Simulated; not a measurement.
**SmAl2F: rattling a relaxed structure**

The structure comes from a generated guess, relaxed at this level; another structure or a mixture of phases may lie lower.

All numbers below come from an electronic-structure code, DFT PBE, scalar-relativistic, plane waves, PAW, and for the lanthanide a 4f-in-core norm-conserving potential. Cutoff 690 eV; k points 8×8×4 on the computed 8-atom cell (Γ-centred); Gaussian smearing, width 0.10 eV; no spin polarisation.

The cell below (8 atoms, space group P4/mmm (No. 123)) is relaxed within its symmetry.

```xyz
8
Lattice="4.0394 0.0000 0.0000 0.0000 4.0394 0.0000 0.0000 0.0000 9.0471" Properties=species:S:1:pos:R:3 pbc="T T T"
Sm    0.0000    0.0000    2.8352
Sm    0.0000    0.0000    6.2119
Al    2.0197    2.0197    1.7037
Al    2.0197    2.0197    7.3434
Al    0.0000    2.0197    0.0000
Al    2.0197    0.0000    0.0000
F     0.0000    2.0197    4.5235
F     2.0197    0.0000    4.5235
```

For the test it was strained at random (σ = 1.5 % a component), the atoms were moved at random (σ = 0.15 Å), and all was relaxed again on a coarse 6×6×4 mesh (in the run’s order of axes) with 0.20 eV smearing, with no symmetry imposed.

Question: Is the structure stable against such a distortion?

Answer: It doesn't return. The energy falls by 97 meV/atom on that mesh, the volume changes by -0.4 %, and the end has space group I4/mmm (No. 139) at a loose tolerance. Relaxed again on a 10×10×10 mesh with 0.10 eV smearing, the new structure lies 97 meV/atom below the first (mesh in the axes of the run's cell; the cell below is made exact in the group named). Space group I4/mmm (No. 139), tetragonal, a = 4.110 Å, c = 17.380 Å. Around Sm lie 4 F at 2.57 Å, 4 Al at 3.12 Å, 4 Al at 3.47 Å, 8 Sm at 4.11–4.24 Å and 1 Al at 4.22 Å; Al on a site of symmetry 4mm has 4 Al at 2.64 Å, 4 Sm at 3.12 Å, 1 Al at 3.33 Å and 4 F at 3.38 Å; around Al on a site of symmetry mmm lie 4 Al at 2.64 Å, 4 Al at 2.91 Å and 4 Sm at 3.47 Å; F has 4 Sm at 2.57 Å, 4 F at 2.91 Å and 4 Al at 3.38 Å.

```
Sm Al F
1.0
    -2.05478    2.05478    8.69010
     2.05478   -2.05478    8.69010
     2.05478    2.05478   -8.69010
Sm Al F
2 4 2
Direct
  0.16124 0.16124 0.00000
  0.83876 0.83876 0.00000
  0.59570 0.59570 0.00000
  0.40430 0.40430 0.00000
  0.50000 0.00000 0.50000
  0.00000 0.50000 0.50000
  0.75000 0.25000 0.50000
  0.25000 0.75000 0.50000
```

The lanthanide is trivalent by construction, without f bands, f moments or other valences.

Wall-clock times with 8 atoms in the input, where recorded: PBE single point, 21 s; PBE cell relaxation (3 runs), 3.8 to 14 min each. They ran on one thread of Intel Xeon Platinum 8375C (Ice Lake). Launch command: `dft run input.yaml --threads 1 --pin off --max-ram 2816MiB --backend cpu --events-out ev --progress --plain --runs-dir out`. This isn't a like-for-like benchmark. The hosts were shared, so the times are rough. The program was a development build.
